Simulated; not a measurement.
**InSb wire along [110], 58 atoms a period, H-terminated: bands by functional**

Wanted: the relaxed geometry and the bands of the InSb wire along [110], 58 atoms a period, H-terminated.

Method: DFT PBE, plane waves, PAW; relaxation of a wire's period; PAW set soft_1, in the first sound run; inputs show where later runs differ.

**1. The structure**

The cell holds 82 atoms: 29 Sb, 24 H and 29 In. Its edges and angles: a = 30.386 Å, b = 30.803 Å, c = 4.688 Å, α = 90.0°, β = 90.0°, γ = 90.0°. Vacuum lies along a and b. The structure's axis is c.

**2. Relaxing the period**

Band widths follow the bond lengths, so the wire is relaxed first. The atoms and the third cell vector are free; the box across stays fixed as vacuum. A Fermi-Dirac smearing is set since the result may be a metal. The pressure printed is a third of the stress's trace over the whole box, vacuum included; only the stress along the axis is relaxed.

Contents of input.yaml:

```yaml
crystal:
  lattice:
    - [30.386, 0.0, 0.0]
    - [0.0, 30.803, 0.0]
    - [0.0, 0.0, 4.6881179593]
  atoms:
    - { symbol: Sb, position: [0.200262735, 0.538053398, 0.0] }
    - { symbol: H, position: [0.22098993, 0.262575657, 0.0] }
    - { symbol: In, position: [0.254810883, 0.614151797, 0.0] }
    - { symbol: In, position: [0.254810883, 0.461954999, 0.0] }
    - { symbol: In, position: [0.254810883, 0.766348594, 0.0] }
    - { symbol: Sb, position: [0.418455324, 0.233659802, 0.0] }
    - { symbol: Sb, position: [0.418455324, 0.538053398, 0.0] }
    - { symbol: H, position: [0.439182518, 0.110378859, 0.0] }
    - { symbol: In, position: [0.473003471, 0.614151797, 0.0] }
    - { symbol: In, position: [0.473003471, 0.461954999, 0.0] }
    - { symbol: In, position: [0.473003471, 0.766348594, 0.0] }
    - { symbol: Sb, position: [0.636647913, 0.233659802, 0.0] }
    - { symbol: Sb, position: [0.636647913, 0.538053398, 0.0] }
    - { symbol: In, position: [0.69119606, 0.614151797, 0.0] }
    - { symbol: In, position: [0.69119606, 0.461954999, 0.0] }
    - { symbol: In, position: [0.69119606, 0.766348594, 0.0] }
    - { symbol: Sb, position: [0.854840502, 0.538053398, 0.0] }
    - { symbol: H, position: [0.888091438, 0.584440731, 0.0] }
    - { symbol: H, position: [0.888091438, 0.491666065, 0.0] }
    - { symbol: H, position: [0.888091438, 0.643862863, 0.0] }
    - { symbol: H, position: [0.888091438, 0.736637528, 0.0] }
    - { symbol: H, position: [0.111893635, 0.338674056, 0.5] }
    - { symbol: H, position: [0.111893635, 0.433039144, 0.5] }
    - { symbol: H, position: [0.111893635, 0.585235942, 0.5] }
    - { symbol: H, position: [0.111893635, 0.490870853, 0.5] }
    - { symbol: H, position: [0.111893635, 0.643067651, 0.5] }
    - { symbol: H, position: [0.111893635, 0.73743274, 0.5] }
    - { symbol: In, position: [0.145714588, 0.3858566, 0.5] }
    - { symbol: In, position: [0.145714588, 0.538053398, 0.5] }
    - { symbol: In, position: [0.145714588, 0.690250195, 0.5] }
    - { symbol: Sb, position: [0.30935903, 0.309758201, 0.5] }
    - { symbol: Sb, position: [0.30935903, 0.614151797, 0.5] }
    - { symbol: Sb, position: [0.30935903, 0.461954999, 0.5] }
    - { symbol: Sb, position: [0.30935903, 0.766348594, 0.5] }
    - { symbol: H, position: [0.330086224, 0.186477258, 0.5] }
    - { symbol: H, position: [0.330086224, 0.889629538, 0.5] }
    - { symbol: In, position: [0.363907177, 0.233659802, 0.5] }
    - { symbol: In, position: [0.363907177, 0.3858566, 0.5] }
    - { symbol: In, position: [0.363907177, 0.538053398, 0.5] }
    - { symbol: In, position: [0.363907177, 0.690250195, 0.5] }
    - { symbol: In, position: [0.363907177, 0.842446993, 0.5] }
    - { symbol: Sb, position: [0.527551618, 0.309758201, 0.5] }
    - { symbol: Sb, position: [0.527551618, 0.157561404, 0.5] }
    - { symbol: Sb, position: [0.527551618, 0.614151797, 0.5] }
    - { symbol: Sb, position: [0.527551618, 0.461954999, 0.5] }
    - { symbol: Sb, position: [0.527551618, 0.766348594, 0.5] }
    - { symbol: H, position: [0.548278813, 0.889629538, 0.5] }
    - { symbol: H, position: [0.560802555, 0.111174071, 0.5] }
    - { symbol: In, position: [0.582099766, 0.233659802, 0.5] }
    - { symbol: In, position: [0.582099766, 0.3858566, 0.5] }
    - { symbol: In, position: [0.582099766, 0.538053398, 0.5] }
    - { symbol: In, position: [0.582099766, 0.690250195, 0.5] }
    - { symbol: In, position: [0.582099766, 0.842446993, 0.5] }
    - { symbol: Sb, position: [0.745744207, 0.309758201, 0.5] }
    - { symbol: Sb, position: [0.745744207, 0.614151797, 0.5] }
    - { symbol: Sb, position: [0.745744207, 0.461954999, 0.5] }
    - { symbol: Sb, position: [0.745744207, 0.766348594, 0.5] }
    - { symbol: H, position: [0.778995144, 0.263370868, 0.5] }
    - { symbol: H, position: [0.778995144, 0.812735927, 0.5] }
    - { symbol: In, position: [0.800292354, 0.3858566, 0.5] }
    - { symbol: In, position: [0.800292354, 0.538053398, 0.5] }
    - { symbol: In, position: [0.800292354, 0.690250195, 0.5] }
    - { symbol: Sb, position: [0.200262735, 0.3858566, 0.0] }
    - { symbol: Sb, position: [0.200262735, 0.690250195, 0.0] }
    - { symbol: H, position: [0.22098993, 0.813531139, 0.0] }
    - { symbol: In, position: [0.254810883, 0.309758201, 0.0] }
    - { symbol: Sb, position: [0.418455324, 0.3858566, 0.0] }
    - { symbol: Sb, position: [0.418455324, 0.690250195, 0.0] }
    - { symbol: Sb, position: [0.418455324, 0.842446993, 0.0] }
    - { symbol: H, position: [0.451706261, 0.888834326, 0.0] }
    - { symbol: In, position: [0.473003471, 0.309758201, 0.0] }
    - { symbol: In, position: [0.473003471, 0.157561404, 0.0] }
    - { symbol: Sb, position: [0.636647913, 0.3858566, 0.0] }
    - { symbol: Sb, position: [0.636647913, 0.690250195, 0.0] }
    - { symbol: Sb, position: [0.636647913, 0.842446993, 0.0] }
    - { symbol: H, position: [0.66989885, 0.187272469, 0.0] }
    - { symbol: H, position: [0.66989885, 0.888834326, 0.0] }
    - { symbol: In, position: [0.69119606, 0.309758201, 0.0] }
    - { symbol: Sb, position: [0.854840502, 0.3858566, 0.0] }
    - { symbol: Sb, position: [0.854840502, 0.690250195, 0.0] }
    - { symbol: H, position: [0.888091438, 0.339469267, 0.0] }
    - { symbol: H, position: [0.888091438, 0.432243933, 0.0] }
kpoints:
  mp_grid: { grid: [1, 1, 18] }
scf:
  occupations: { method: fermi_dirac, width: 0.05 }
hamiltonian:
  xc: pbe
  pseudopotentials: { kind: paw, paw: { folder: soft_1 } }
relax:
  cell: { fix: [a, b, alpha, beta, gamma] }
  max_steps: 45
  f_tol: 0.03
```

Started as:

```bash
$ dft run input.yaml --threads 16 --pin off --max-ram 61440MiB --backend cuda --events-out ev --progress --plain --runs-dir out --max-vram 78GiB
```

Numbers of over 12 decimals in the logs are rounded to 6 here.

Output:

```text
Engine: dft, aarch64-unknown-linux-gnu
Pseudopotentials: kind: paw
Pseudopotential: Sb, paw, valence charge 15, recommended cutoff 420 eV (normal), soft_1/Sb.paw
Pseudopotential: H, paw, valence charge 1, recommended cutoff 420 eV (normal), soft_1/H.paw
Pseudopotential: In, paw, valence charge 13, recommended cutoff 420 eV (normal), soft_1/In.paw
Functional definition: PBE
  parameter kappa = 0.804
  parameter beta = 0.066725
  exchange = pbe_x(kappa = kappa, mu = beta*pi^2/3)
  correlation = pbe_c(beta = beta)
[...]
Crystal: 82 atoms, lattice volume = 4387.984 Å³
Basis set: ecut = 420 eV, 85693 PW (Γ), exchange–correlation on 432×432×64 points (8 copies of the dense FFT grid, shifted against one another)
Bands: 502, of which v1, the nominal top of the filled ones, is band 418 counted from 1 (417 counted from 0)
Symmetry: 2 space group operations
Space group: Pm (ITA 6), of the structure as read, at distance tolerance 1.6e-4 Å
k-points: 10 of 18
Non-local potential: Sb, projectors of the file, l = 0: 2, l = 1: 2, l = 2: 2, l = 3: 1
Non-local potential: H, projectors of the file, l = 0: 2, l = 1: 1
Non-local potential: In, projectors of the file, l = 0: 2, l = 1: 2, l = 2: 2, l = 3: 1
PAW form: soft (Blöchl's): semilocal exchange-correlation on the pseudo side does not see the compensation charge
PAW one-centre angular grid: Sb, 590 points (default); XC on 64 Gauss nodes
PAW one-centre angular grid: H, 110 points (default); XC on 64 Gauss nodes
PAW one-centre angular grid: In, 590 points (default); XC on 64 Gauss nodes
Initial density: superposition of atomic densities (neutral atoms: chi_scale 0, normalization atom)
Initial wavefunctions: pseudopotential atomic-orbital guess
[...]
Functional: x = pbe(κ = 0.804, μ = 0.219515), c = pbe(β = 0.066725)
SCF iter   1: F=—  HF=-350775.562602 eV  |F-HF|=—  |Δ(HF+E_count)|=         —  Δρ=2.52e-2  dr2=5.03e1  ethr=3.10e-3  ⟨swp⟩=6.0  Hψ=20031  notcnv=0  defer=306
preconditioner: auto → Resta (q_TF=auto, 2.070 Å⁻¹)  ε∞=2.1  [insulator: Δε(μ)=0.394 eV  Ē_g=12.429 eV  σ=0.050 eV  W_gap=0.96  n_scr=690 (ndim 8)  ℏωp=13.1 eV  f_vac=0.448  D(μ)=0.10/eV (n_scr^D=0)  ε∞_Penn≈2.1  vacuum switching on, ρ_ref=1.1e-2 e/Å³]
SCF iter   2: F=—  HF=-350804.506926 eV  |F-HF|=—  |Δ(HF+E_count)|=    2.89e1  Δρ=2.77e-2  dr2=2.77e3  ethr=3.10e-3  ⟨swp⟩=3.5  Hψ=8162  notcnv=0  defer=717  recentre
preconditioner: auto → LDOS  [metal: Δε(μ)=0.016 eV  Ē_g=11.218 eV  σ=0.050 eV  W_gap=0.08  n_scr=690 (ndim 8)  ℏωp=12.2 eV  f_vac=0.456  D(μ)=40.01/eV (n_scr^D=120)  β→1.0]
[...]
SCF 1 converged in 18 iterations: F = -350764.253676 eV  dr2 = 5.29e-8
  greatest PAW one-centre occupation: 0.995 electrons in one spin orbital (limit 2), on the Sb atom at site 16 (counted from 0), in its partial waves of l = 2
relax step   1: F+E_penalty+E_count = -350764.25367603 eV  Δ(F+E_penalty+E_count) = +0.000e0 eV  max|allowed force component| = 5.606e-1 eV/Å  Δτ_max = 0.0000 Å  P = -0.005 GPa  Ω = 4387.984 Å³  fix = [a, b, alpha, beta, gamma]  reactions: a -0.078, b -0.502 GPa; gamma -0.003 GPa/rad  (18 SCF iters, dr2 threshold 1.00e-7 eV, accepted)
[...]
Crystal: 82 atoms, lattice volume = 4439.781 Å³
Basis set: ecut = 420 eV, 86553 PW (Γ), exchange–correlation on 432×432×64 points (8 copies of the dense FFT grid, shifted against one another)
[...]
SCF 2 converged in 10 iterations: F = -350764.921347 eV  dr2 = 3.09e-6
  greatest PAW one-centre occupation: 0.995 electrons in one spin orbital (limit 2), on the Sb atom at site 79 (counted from 0), in its partial waves of l = 2
relax step   2: F+E_penalty+E_count = -350764.92134685 eV  Δ(F+E_penalty+E_count) = -6.677e-1 eV  max|allowed force component| = 4.179e-1 eV/Å  Δτ_max = 0.1947 Å  P = -0.011 GPa  Ω = 4439.781 Å³  energy of the carried Pulay correction = -5.022e-3 eV  fix = [a, b, alpha, beta, gamma]  reactions: a -0.112, b +0.188 GPa; gamma -0.028 GPa/rad  (10 SCF iters, dr2 threshold 8.20e-6 eV, accepted)
[...]
Crystal: 82 atoms, lattice volume = 4447.284 Å³
[...]
SCF 3 converged in 9 iterations: F = -350765.193310 eV  dr2 = 1.55e-6
relax step   3: F+E_penalty+E_count = -350765.19330984 eV  Δ(F+E_penalty+E_count) = -2.720e-1 eV  max|allowed force component| = 1.895e-1 eV/Å  Δτ_max = 0.1908 Å  P = -0.001 GPa  Ω = 4447.284 Å³  energy of the carried Pulay correction = -5.745e-3 eV  fix = [a, b, alpha, beta, gamma]  reactions: a -0.062, b +0.004 GPa; gamma -0.014 GPa/rad  (9 SCF iters, dr2 threshold 8.20e-6 eV, accepted)
[...]
relax step   5: F+E_penalty+E_count = -350765.25609675 eV  Δ(F+E_penalty+E_count) = -4.933e-2 eV  max|allowed force component| = 1.163e-1 eV/Å  Δτ_max = 0.0879 Å  P = -0.022 GPa  Ω = 4461.672 Å³  energy of the carried Pulay correction = -7.127e-3 eV  fix = [a, b, alpha, beta, gamma]  reactions: a -0.059, b +0.001 GPa; gamma -0.005 GPa/rad  (7 SCF iters, dr2 threshold 5.08e-6 eV, accepted)
[...]
relax step   7: F+E_penalty+E_count = -350765.32264449 eV  Δ(F+E_penalty+E_count) = -2.958e-2 eV  max|allowed force component| = 8.073e-2 eV/Å  Δτ_max = 0.1904 Å  P = -0.018 GPa  Ω = 4458.863 Å³  energy of the carried Pulay correction = -6.858e-3 eV  fix = [a, b, alpha, beta, gamma]  reactions: a -0.043, b +0.020 GPa; gamma +0.001 GPa/rad  (8 SCF iters, dr2 threshold 5.37e-7 eV, accepted)
[...]
relax step   9: F+E_penalty+E_count = -350765.35507130 eV  Δ(F+E_penalty+E_count) = -1.142e-2 eV  max|allowed force component| = 1.133e-1 eV/Å  Δτ_max = 0.1942 Å  P = -0.018 GPa  Ω = 4448.060 Å³  energy of the carried Pulay correction = -5.820e-3 eV  fix = [a, b, alpha, beta, gamma]  reactions: a -0.049, b -0.001 GPa; gamma -0.003 GPa/rad  (8 SCF iters, dr2 threshold 3.06e-7 eV, accepted)
[...]
relax step  11: F+E_penalty+E_count = -350765.36030660 eV  Δ(F+E_penalty+E_count) = -6.097e-4 eV  max|allowed force component| = 7.484e-2 eV/Å  Δτ_max = 0.1112 Å  P = -0.023 GPa  Ω = 4446.865 Å³  energy of the carried Pulay correction = -5.705e-3 eV  fix = [a, b, alpha, beta, gamma]  reactions: a -0.071, b -0.006 GPa; gamma -0.002 GPa/rad  (7 SCF iters, dr2 threshold 4.57e-7 eV, accepted)
[...]
relax step  13: F+E_penalty+E_count = -350765.36293167 eV  Δ(F+E_penalty+E_count) = -7.248e-4 eV  max|allowed force component| = 1.402e-2 eV/Å  Δτ_max = 0.0235 Å  P = -0.017 GPa  Ω = 4448.999 Å³  energy of the carried Pulay correction = -5.910e-3 eV  fix = [a, b, alpha, beta, gamma]  reactions: a -0.055, b +0.002 GPa; gamma -0.001 GPa/rad  (7 SCF iters, dr2 threshold 8.23e-8 eV, accepted)
[...]
- { symbol: H, position: [0.118133, 0.487059, 0.500000] }
    - { symbol: H, position: [0.104142, 0.669113, 0.500000] }
    - { symbol: H, position: [0.138857, 0.763558, 0.500000] }
    - { symbol: In, position: [0.145963, 0.368335, 0.500000] }
    - { symbol: In, position: [0.143068, 0.537821, 0.500000] }
    - { symbol: In, position: [0.146112, 0.707380, 0.500000] }
    - { symbol: Sb, position: [0.309742, 0.309507, 0.500000] }
    - { symbol: Sb, position: [0.308267, 0.614917, 0.500000] }
    - { symbol: Sb, position: [0.308148, 0.461378, 0.500000] }
    - { symbol: Sb, position: [0.310445, 0.767026, 0.500000] }
    - { symbol: H, position: [0.333051, 0.183269, 0.500000] }
    - { symbol: H, position: [0.335266, 0.894046, 0.500000] }
    - { symbol: In, position: [0.361170, 0.232690, 0.500000] }
    - { symbol: In, position: [0.362033, 0.385326, 0.500000] }
    - { symbol: In, position: [0.361056, 0.538076, 0.500000] }
    - { symbol: In, position: [0.362437, 0.690769, 0.500000] }
    - { symbol: In, position: [0.361755, 0.843923, 0.500000] }
    - { symbol: Sb, position: [0.525255, 0.311009, 0.500000] }
    - { symbol: Sb, position: [0.520817, 0.160644, 0.500000] }
    - { symbol: Sb, position: [0.526706, 0.613321, 0.500000] }
    - { symbol: Sb, position: [0.526552, 0.462616, 0.500000] }
    - { symbol: Sb, position: [0.526737, 0.765896, 0.500000] }
    - { symbol: H, position: [0.548672, 0.893837, 0.500000] }
    - { symbol: H, position: [0.557523, 0.118151, 0.500000] }
    - { symbol: In, position: [0.576519, 0.234076, 0.500000] }
    - { symbol: In, position: [0.579943, 0.386456, 0.500000] }
    - { symbol: In, position: [0.581635, 0.537941, 0.500000] }
    - { symbol: In, position: [0.580093, 0.689638, 0.500000] }
    - { symbol: In, position: [0.576217, 0.844242, 0.500000] }
    - { symbol: Sb, position: [0.742632, 0.314910, 0.500000] }
    - { symbol: Sb, position: [0.747698, 0.614986, 0.500000] }
    - { symbol: Sb, position: [0.747774, 0.461988, 0.500000] }
    - { symbol: Sb, position: [0.741180, 0.762149, 0.500000] }
    - { symbol: H, position: [0.776119, 0.269892, 0.500000] }
    - { symbol: H, position: [0.774188, 0.807504, 0.500000] }
    - { symbol: In, position: [0.802901, 0.386704, 0.500000] }
    - { symbol: In, position: [0.800849, 0.538535, 0.500000] }
    - { symbol: In, position: [0.801967, 0.690946, 0.500000] }
    - { symbol: Sb, position: [0.201487, 0.383908, 0] }
    - { symbol: Sb, position: [0.201922, 0.692578, 0.0] }
    - { symbol: H, position: [0.227699, 0.817885, 0] }
    - { symbol: In, position: [0.254136, 0.308475, 0.0] }
    - { symbol: Sb, position: [0.417326, 0.385865, 0] }
    - { symbol: Sb, position: [0.417706, 0.688495, 0] }
    - { symbol: Sb, position: [0.415793, 0.837386, 0.0] }
    - { symbol: H, position: [0.452323, 0.880012, 0] }
    - { symbol: In, position: [0.469751, 0.308941, 0] }
    - { symbol: In, position: [0.466320, 0.155933, 0.0] }
    - { symbol: Sb, position: [0.635555, 0.386896, 0] }
    - { symbol: Sb, position: [0.635489, 0.688112, 0] }
    - { symbol: Sb, position: [0.630337, 0.838369, 0.0] }
    - { symbol: H, position: [0.665785, 0.193182, 0.0] }
    - { symbol: H, position: [0.666409, 0.881364, 0.0] }
    - { symbol: In, position: [0.688249, 0.310661, 0] }
    - { symbol: Sb, position: [0.856539, 0.380713, 0.0] }
    - { symbol: Sb, position: [0.855273, 0.699016, 0.0] }
    - { symbol: H, position: [0.887971, 0.334582, 0] }
    - { symbol: H, position: [0.899648, 0.416644, 0] }
```

The job ended after 1.7 min (1 × NVIDIA GB200 with 16 threads of Arm Neoverse V2, shared host; peak memory 2.6 GiB; 7.8 min of CPU time).

Relaxation path:

```
step  energy less that of the first step (eV)  largest force component (eV/Å)  pressure (GPa)  volume (Å³)
   1                                   0.0000                          0.5606           -0.01      4387.98
   2                                  -0.6677                          0.4179           -0.01      4439.78
   3                                  -0.9396                          0.1895            0.00      4447.28
   4                                  -0.9531                          0.2852           -0.04      4462.95
   5                                  -1.0024                          0.1163           -0.02      4461.67
   6                                  -1.0394                          0.0927           -0.02      4463.33
   7                                  -1.0690                          0.0807           -0.02      4458.86
   8                                  -1.0900                          0.0700           -0.01      4452.62
   9                                  -1.1014                          0.1133           -0.02      4448.06
  10                                  -1.1060                          0.0855           -0.01      4443.96
  11                                  -1.1066                          0.0748           -0.02      4446.87
  12                                  -1.1085                          0.0363           -0.02      4449.76
  13                                  -1.1093                          0.0140           -0.02      4449.00
  14                                  -1.1155                          0.0141           -0.02      4449.00
```

Forces are held to the 2 operations that the run works with; a distortion that breaks them can't arise in this run.

| cell as run | before | after | change |
| --- | --- | --- | --- |
| c (Å) | 4.688 | 4.753 | +1.4 % |

The atoms that moved most (Å, along periodic axes as changes of fractional coordinates times the final cell, across vacuum about the mean position):

```csv
atom,dx,dy,dz,length
H22,0.842,-0.821,0.000,1.176
H27,0.819,0.805,0.000,1.148
H23,-0.253,-0.827,0.000,0.865
H26,-0.236,0.802,0.000,0.836
H82,0.351,-0.481,0.000,0.595
H20,0.257,0.531,0.000,0.590
In28,0.008,-0.540,0.000,0.540
In30,0.012,0.528,0.000,0.528
```

This step gave:

```yaml
energy_at_zero_smearing: -350765.3294 eV
cell_length_along_the_wire: 4.753 Å
```

The cell's length comes to 4.753 Å with spin left out.

(Continued in part 2 of 2.)

[Logs are printed without paths, hosts, clocks, repeated set-up lines and the standing remarks that a program may print on its own settings, such as how far it seeks lower states.]

[Hosts, paths, dates, database ids (printed as entryN), source tags and the programs' standing remarks are cut or masked in the printed files.]
